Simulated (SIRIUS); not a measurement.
TiSe:

```
Ti Se
1.0
     0.00000    3.10300    3.10300
     3.10300    0.00000    3.10300
     3.10300    3.10300    0.00000
Ti Se
1 1
Cartesian
  0.0000 0.0000 0.0000
  1.5515 1.5515 1.5515
```

The cell comes from a database or a generator and needn't be the stable form of this composition.

```yaml
Program: SIRIUS 7.12.0
Task: single point
Functional: PBE
Potentials_or_basis: all-electron FP-LAPW
Cutoff: 183 eV
Basis: apw+lo standard
k_mesh: 8 × 8 × 8
Occupations: fermi-dirac, width 0.05 eV
Spin: no spin polarisation
```

On this cell: largest force zero by symmetry; band gap on the k mesh none (metal or under the smearing width).

The same run follows on a disturbed copy (atoms moved at random):

```
Ti Se
1.0
     0.00000    3.10300    3.10300
     3.10300    0.00000    3.10300
     3.10300    3.10300    0.00000
Ti Se
1 1
Direct
  0.00240 0.99970 0.00142
  0.24289 0.24226 0.26553
```

**Question.** What does the disturbed cell give?

**Answer.** The energy (extrapolated to zero smearing) moves by +2.8 meV/atom; largest force 0.196 eV/Å; band gap on the k mesh none (metal or under the smearing width).

Forces in eV/Å, atoms in the order of the input:
```
Ti   0.075  0.057 -0.172
Se  -0.074 -0.057  0.171
```

Timing: of two timed runs behind this (PBE single point; inputs of 2 atoms), the shorter took 72 s of wall time and the longer 5.6 min, on one thread of Intel Xeon 6975P-C (Granite Rapids). The hosts were shared with other jobs.
